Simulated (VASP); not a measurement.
# Al2Ga3N5 (an interface model) in VASP: single point with PBEsol

Aim: the single point of Al2Ga3N5 (an interface model) with PBEsol.

All numbers are computed with VASP 6.6.1; they aren't measurements. Logs are shortened: lines on timing, memory, paths and dates and some standing lists are left out, and cuts for length are marked.

### Step 1. Starting point

The cell holds a interface, 40 atoms: a = 3.190 Å, b = 5.190 Å, c = 27.626 Å, α = 90.00°, β = 90.00°, γ = 90.00°.

The cell was built by a generator and needn't be a form met in nature.

### Step 2. Single point, PBEsol

INCAR reads:

```
  ALGO = Fast
  EDIFF = 1E-6
  ENCUT = 520
  GGA = PS
  ISIF = 2
  ISMEAR = 0
  LASPH = T
  LCHARG = F
  LREAL = Auto
  LWAVE = F
  NBANDS = 166
  NELM = 100
  PREC = Accurate
  SIGMA = 0.01
```

KPOINTS reads:

```
k-points
0
Gamma
  6 4 1
```

POSCAR reads:

```
Al2Ga3N5
1.0
    3.1900000000      0.0000000000      0.0000000000
    0.0000000000      5.1900000000      0.0000000000
    0.0000000000      0.0000000000     27.6262103807
Ga N Al
12 20 8
Direct
    0.0000000000      0.0000000000      0.0000000000
    0.5000000000      0.5000000000      0.0333333333
    0.5000000000      0.0000000000      0.1000000000
    0.0000000000      0.5000000000      0.1333333333
    0.0000000000      0.0000000000      0.2000000000
    0.5000000000      0.5000000000      0.2333333333
    0.5000000000      0.0000000000      0.3000000000
    0.0000000000      0.5000000000      0.3333333333
    0.0000000000      0.0000000000      0.4000000000
    0.5000000000      0.5000000000      0.4333333333
    0.5000000000      0.0000000000      0.5000000000
    0.0000000000      0.5000000000      0.5333333333
    0.0000000000      0.3770000000      0.0000000000
    0.5000000000      0.8770000000      0.0333333333
    0.5000000000      0.3770000000      0.1000000000
    0.0000000000      0.8770000000      0.1333333333
    0.0000000000      0.3770000000      0.2000000000
    0.5000000000      0.8770000000      0.2333333333
    0.5000000000      0.3770000000      0.3000000000
    0.0000000000      0.8770000000      0.3333333333
    0.0000000000      0.3770000000      0.4000000000
    0.5000000000      0.8770000000      0.4333333333
    0.5000000000      0.3770000000      0.5000000000
    0.0000000000      0.8770000000      0.5333333333
    0.0000000000      0.3770000000      0.6000000000
    0.5000000000      0.8770000000      0.6333333333
    0.5000000000      0.3770000000      0.7000000000
    0.0000000000      0.8770000000      0.7333333333
    0.0000000000      0.3770000000      0.8000000000
    0.5000000000      0.8770000000      0.8333333333
    0.5000000000      0.3770000000      0.9000000000
    0.0000000000      0.8770000000      0.9333333333
    0.0000000000      0.0000000000      0.6000000000
    0.5000000000      0.5000000000      0.6333333333
    0.5000000000      0.0000000000      0.7000000000
    0.0000000000      0.5000000000      0.7333333333
    0.0000000000      0.0000000000      0.8000000000
    0.5000000000      0.5000000000      0.8333333333
    0.5000000000      0.0000000000      0.9000000000
    0.0000000000      0.5000000000      0.9333333333
```

Potentials or basis: VASP PAW PBE potentials, release 64 (Ga_d, N, Al).

Launch:

```sh
$ cat potpaw_PBE.64/Ga_d/POTCAR potpaw_PBE.64/N/POTCAR potpaw_PBE.64/Al/POTCAR > POTCAR
$ mpirun -np 1 vasp_std > vasp.out
```

OUTCAR:

```text
EDIFF = 1E-6
   ENCUT = 520
   GGA = PS
   ISIF = 2
   ISMEAR = 0
   LASPH = T
   LREAL = Auto
   NELM = 100
   PREC = Accurate

 ion  position               nearest neighbor table
   1  0.000  0.000  0.000-  14 1.95  14 1.95  32 1.95  13 1.96
   2  0.500  0.500  0.033-  13 1.95  13 1.95  15 1.95  14 1.96
   3  0.500  0.000  0.100-  16 1.95  16 1.95  14 1.95  15 1.96
   4  0.000  0.500  0.133-  15 1.95  15 1.95  17 1.95  16 1.96
   5  0.000  0.000  0.200-  18 1.95  18 1.95  16 1.95  17 1.96
   6  0.500  0.500  0.233-  17 1.95  17 1.95  19 1.95  18 1.96
[... 24 lines left out ...]
  31  0.500  0.377  0.900-  40 1.95  40 1.95  38 1.95  39 1.96
  32  0.000  0.877  0.933-  39 1.95  39 1.95   1 1.95  40 1.96
  33  0.000  0.000  0.600-  26 1.95  26 1.95  24 1.95  25 1.96  34 3.18  34 3.18  34 3.18  34 3.18
                            35 3.19  35 3.19
  34  0.500  0.500  0.633-  25 1.95  25 1.95  27 1.95  26 1.96  33 3.18  33 3.18  33 3.18  33 3.18
                            35 3.18  35 3.18  36 3.19  36 3.19
  35  0.500  0.000  0.700-  28 1.95  28 1.95  26 1.95  27 1.96  36 3.18  36 3.18  36 3.18  36 3.18
                            34 3.18  34 3.18  37 3.19  37 3.19  33 3.19  33 3.19
  36  0.000  0.500  0.733-  27 1.95  27 1.95  29 1.95  28 1.96  35 3.18  35 3.18  35 3.18  35 3.18
                            37 3.18  37 3.18  38 3.19  38 3.19  34 3.19  34 3.19
  37  0.000  0.000  0.800-  30 1.95  30 1.95  28 1.95  29 1.96  38 3.18  38 3.18  38 3.18  38 3.18
                            36 3.18  36 3.18  35 3.19  35 3.19  39 3.19  39 3.19
  38  0.500  0.500  0.833-  29 1.95  29 1.95  31 1.95  30 1.96  37 3.18  37 3.18  37 3.18  37 3.18
                            39 3.18  39 3.18  36 3.19  36 3.19  40 3.19  40 3.19
  39  0.500  0.000  0.900-  32 1.95  32 1.95  30 1.95  31 1.96  40 3.18  40 3.18  40 3.18  40 3.18
                            38 3.18  38 3.18  37 3.19  37 3.19
  40  0.000  0.500  0.933-  31 1.95  31 1.95  13 1.95  32 1.96  39 3.18  39 3.18  39 3.18  39 3.18
                            38 3.19  38 3.19

  LATTYP: Found a simple orthorhombic cell.
 ALAT       =     3.1900000000
 B/A-ratio  =     1.6269592476
 C/A-ratio  =     8.6602540378

  Lattice vectors:

 A1 = (   3.1900000000,   0.0000000000,   0.0000000000)
 A2 = (   0.0000000000,   5.1900000000,   0.0000000000)
 A3 = (   0.0000000000,   0.0000000000,  27.6262103807)

Analysis of symmetry for initial positions (statically):
=====================================================================
 Subroutine PRICEL returns:
 Original cell was already a primitive cell.

 Routine SETGRP: Setting up the symmetry group for a
 simple orthorhombic supercell.

 Subroutine GETGRP returns: Found  4 space group operations
 (whereof  2 operations were pure point group operations)
 out of a pool of  8 trial point group operations.

The static configuration has the point symmetry C_1h.
 The point group associated with its full space group is C_2v.

Analysis of symmetry for dynamics (positions and initial velocities):
=====================================================================
 Subroutine PRICEL returns:
 Original cell was already a primitive cell.

 Routine SETGRP: Setting up the symmetry group for a
 simple orthorhombic supercell.

 Subroutine GETGRP returns: Found  4 space group operations
 (whereof  2 operations were pure point group operations)
 out of a pool of  8 trial point group operations.

The dynamic configuration has the point symmetry C_1h.
 The point group associated with its full space group is C_2v.

 Subroutine INISYM returns: Found  4 space group operations
 (whereof  2 operations are pure point group operations),
 and found     1 'primitive' translations

----------------------------------------------------------------------------------------

                                     Primitive cell

  volume of cell :     457.3823

  direct lattice vectors                    reciprocal lattice vectors
     3.190000000  0.000000000  0.000000000     0.313479624  0.000000000  0.000000000
     0.000000000  5.190000000  0.000000000     0.000000000  0.192678227  0.000000000
     0.000000000  0.000000000 27.626210381     0.000000000  0.000000000  0.036197509

  length of vectors
     3.190000000  5.190000000 27.626210381     0.313479624  0.192678227  0.036197509

  position of ions in fractional coordinates (direct lattice)
     0.000000000  0.000000000  0.000000000
     0.500000000  0.500000000  0.033333333
     0.500000000  0.000000000  0.100000000
     0.000000000  0.500000000  0.133333333
     0.000000000  0.000000000  0.200000000
     0.500000000  0.500000000  0.233333333
[... 32 lines left out ...]
     0.500000000  0.000000000  0.900000000
     0.000000000  0.500000000  0.933333333
[... 58 lines left out ...]

  Length of vectors
     0.052246604  0.048169557  0.036197509

  Shift w.r.t. Gamma in fractional coordinates (k-lattice)
     0.000000000  0.000000000  0.000000000

 Subroutine IBZKPT returns following result:
 ===========================================

 Found     12 irreducible k-points:

 Following reciprocal coordinates:
            Coordinates               Weight
  0.000000  0.000000  0.000000      1.000000
  0.166667  0.000000  0.000000      2.000000
  0.333333  0.000000  0.000000      2.000000
  0.500000  0.000000  0.000000      1.000000
  0.000000  0.250000  0.000000      2.000000
  0.166667  0.250000  0.000000      4.000000
  0.333333  0.250000  0.000000      4.000000
  0.500000  0.250000  0.000000      2.000000
  0.000000  0.500000  0.000000      1.000000
  0.166667  0.500000  0.000000      2.000000
  0.333333  0.500000  0.000000      2.000000
  0.500000  0.500000  0.000000      1.000000
   k-points           NKPTS =     12   k-points in BZ     NKDIM =     12   number of bands    NBANDS=    166
   number of dos      NEDOS =    301   number of ions     NIONS =     40
   total plane-waves  NPLWV = 201600
   dimension x,y,z NGX =    24 NGY =   40 NGZ =  210
   dimension x,y,z NGXF=    48 NGYF=   80 NGZF=  420
   ions per type =              12  20   8
   NGX,Y,Z   is equivalent  to a cutoff of  12.51, 12.81, 12.64 a.u.
   NGXF,Y,Z  is equivalent  to a cutoff of  25.02, 25.63, 25.27 a.u.
 SYSTEM =  unknown system
   PREC   = accura    normal or accurate (medium, high low for compatibility)
   ISTART =      0    job   : 0-new  1-cont  2-samecut
   ICHARG =      2    charge: 1-file 2-atom 10-const
   ISPIN  =      1    spin polarized calculation?
   LNONCOLLINEAR =      F non collinear calculations
   LSORBIT =      F    spin-orbit coupling
   LASPH  =      T    aspherical Exc in radial PAW
   ENCUT  =  520.0 eV  38.22 Ry    6.18 a.u.   5.93  9.65 51.37*2*pi/ulx,y,z
   NELM   =    100;   NELMIN=  2; NELMDL= -5     # of ELM steps
   EDIFF  = 0.1E-05   stopping-criterion for ELM
   LREAL  =      T    real-space projection
   EDIFFG = 0.1E-04   stopping-criterion for IOM
   NSW    =      0    number of steps for IOM
   IBRION =     -1    ionic relax: 0-MD 1-quasi-New 2-CG
   NFREE  =      0    steps in history (QN), initial steepest desc. (CG)
   ISIF   =      2    stress and relaxation
   ISYM   =      2    0-nonsym 1-usesym 2-fastsym
   POTIM  = 0.5000    time-step for ionic-motion
   TEBEG  =    0.0;   TEEND  =   0.0 temperature during run
   PSTRESS=    0.0 pullay stress
   NELECT =     280.0000    total number of electrons
   NUPDOWN=      -1.0000    fix difference up-down
   EMIN   =  10.00;   EMAX   =-10.00  energy-range for DOS
   EFERMI =   0.00;   METHOD = LEGACY
   ISMEAR =     0;   SIGMA  =   0.01  broadening in eV -4-tet -1-fermi 0-gaus
   EFERMI_NEDOS =   21; number of points for ismear=-14 and -15
   IALGO  =     68    algorithm
   IMIX   =      4    mixing-type and parameters
     AMIX     =   0.40;   BMIX     =  1.00
     AMIX_MAG =   1.60;   BMIX_MAG =  1.00
  volume/ion in A,a.u.               =      11.43        77.16
  Fermi-wavevector in a.u.,A,eV,Ry     =   1.390063  2.626838 26.290188  1.932274
  Thomas-Fermi vector in A             =   2.514034
   LORBIT       =      0    0 simple, 1 ext, 2 COOP (PROOUT), +10 PAW based schemes
   GGA     = PS    functional components
   LHFCALC =     F    Hartree Fock is set to
   AEXX    =    0.0000 exact exchange contribution
   IVDW    =     0    specifies the selected vdW correction
   LEPSILON=     F    determine dielectric tensor
   LRPA    =     F    only Hartree local field effects (RPA)
 non-spin polarized calculation
 RMM-DIIS sequential band-by-band and
 Gauss-broadening in eV      SIGMA  =   0.01
  energy-cutoff  :      520.00
  volume of cell :      457.38
 maximum number of plane-waves:     12376
 NGX is ok and might be reduce to    24
   NGX = 11   NGY = 19   NGZ =103

 number of electron     279.9999924 magnetization

 Free energy of the ion-electron system (eV)
  ---------------------------------------------------
  ext. energy  EPLUGINS =         0.00000000
  ---------------------------------------------------
  free energy    TOTEN  =      -282.02290346 eV

  energy without entropy =     -282.02290346  energy(sigma->0) =     -282.02290346

 E-fermi :   5.4623     XC(G=0): -11.4261

 val. band max:        5.4180536626   @ k =   0.0000   0.0000   0.0000
 cond. band min:       7.5359459060   @ k =   0.0000   0.0000   0.0000
 fundamental gap:      2.1178922434
 Fermi energy:         5.4622866107

 k-point     1 :       0.0000    0.0000    0.0000
  band No.  band energies     occupation
      1     -10.4511      2.00000
      2     -10.3135      2.00000
      3     -10.1242      2.00000
      4      -9.9113      2.00000
      5      -9.7964      2.00000
      6      -9.6327      2.00000
[... 1849 lines left out ...]
    151      10.4772      0.00000
    152      10.4773      0.00000
 [bands above 152 left out]

------------------------ aborting loop because EDIFF is reached ----------------------------------------

  FORCE on cell =-STRESS in cart. coord.  units (eV):
  Direction    XX          YY          ZZ          XY          YZ          ZX
  --------------------------------------------------------------------------------------
  -------------------------------------------------------------------------------------
  Total      -18.4964996    -20.4460364    -18.6729759      0.0000000      0.0000000      0.0000000
  in kB      -64.7919088    -71.6209961    -65.4100925      0.0000000      0.0000000      0.0000000
  external PRESSURE =     -67.2743325 kB  Pullay stress =       0.0000000 kB

 VOLUME and BASIS-vectors are now :
 -----------------------------------------------------------------------------
  energy-cutoff  :      520.00
  volume of cell :      457.38
      direct lattice vectors                 reciprocal lattice vectors
     3.190000000  0.000000000  0.000000000     0.313479624  0.000000000  0.000000000
     0.000000000  5.190000000  0.000000000     0.000000000  0.192678227  0.000000000
     0.000000000  0.000000000 27.626210381     0.000000000  0.000000000  0.036197509

 POSITION                                       TOTAL-FORCE (eV/Angst)
 -----------------------------------------------------------------------------------
      0.00000      0.00000      0.00000         0.000000      0.012721      0.023422
      1.59500      2.59500      0.92087         0.000000     -0.011241      0.028910
      1.59500      0.00000      2.76262         0.000000      0.014102      0.001386
      0.00000      2.59500      3.68349         0.000000      0.005083     -0.000219
      0.00000      0.00000      5.52524         0.000000      0.009881     -0.000797
      1.59500      2.59500      6.44612         0.000000      0.008891      0.001739
[... 32 lines left out ...]
      1.59500      0.00000     24.86359         0.000000     -0.094656      0.047099
      0.00000      2.59500     25.78446         0.000000     -0.094742      0.007214
 -----------------------------------------------------------------------------------
    total drift:                                0.000000     -0.016926     -0.000026

  FREE ENERGIE OF THE ION-ELECTRON SYSTEM (eV)
  ---------------------------------------------------
  free  energy   TOTEN  =      -282.0229034553 eV

  energy  without entropy=     -282.0229034553  energy(sigma->0) =     -282.02290346
```

Run time: 23 min. Hardware: 1 thread of AMD EPYC 9R45 (Zen 5), shared host; peak memory 0.79 GiB.

Results:

```
Free energy            : -282.0229 eV
Pressure               : -6.7 GPa
Largest force          : 0.788 eV/Å
Band gap on the k mesh : 2.12 eV, direct
```

Forces in eV/Å, atoms in the order of the input:
```
Ga   0.000  0.013  0.023
Ga   0.000 -0.011  0.029
Ga   0.000  0.014  0.001
Ga   0.000  0.005  0.000
Ga   0.000  0.010 -0.001
Ga   0.000  0.009  0.002
Ga   0.000  0.009 -0.002
Ga   0.000  0.010  0.001
Ga   0.000  0.005  0.000
Ga   0.000  0.014 -0.001
Ga   0.000 -0.011 -0.029
Ga   0.000  0.013 -0.023
N    0.000  0.291 -0.727
N    0.000  0.011  0.018
N    0.000  0.001  0.001
N    0.000 -0.006 -0.004
N    0.000 -0.007  0.001
N    0.000 -0.008 -0.002
N    0.000 -0.008  0.002
N    0.000 -0.007 -0.001
N    0.000 -0.006  0.004
N    0.000  0.001 -0.001
N    0.000  0.011 -0.018
N    0.000  0.291  0.727
N    0.000 -0.206  0.761
N    0.000  0.090 -0.020
N    0.000  0.103 -0.003
N    0.000  0.111  0.003
N    0.000  0.111 -0.003
N    0.000  0.103  0.003
N    0.000  0.090  0.020
N    0.000 -0.206 -0.761
Al   0.000 -0.095 -0.007
Al   0.000 -0.095 -0.047
Al   0.000 -0.119 -0.007
Al   0.000 -0.110 -0.001
Al   0.000 -0.110  0.001
Al   0.000 -0.119  0.007
Al   0.000 -0.095  0.047
Al   0.000 -0.095  0.007
```

Levels at points of the mesh, in eV from the valence-band top:
| k point | band 138 | band 139 | band 140 | band 141 | band 142 | band 143 |
| --- | --- | --- | --- | --- | --- | --- |
| (0.00, 0.00, 0.00) | -0.13 | -0.04 | 0.00 | 2.12 | 2.81 | 3.06 |
| (0.50, 0.00, 0.00) | -1.25 | -1.08 | -1.08 | 4.73 | 4.75 | 4.75 |
| (0.00, 0.50, 0.00) | -0.63 | -0.55 | -0.55 | 4.23 | 4.23 | 4.37 |
| (0.50, 0.50, 0.00) | -1.61 | -1.55 | -1.55 | 4.29 | 4.29 | 4.36 |

Caveat: the PAW data sets were made with another functional, which shifts forces and pressure a little.
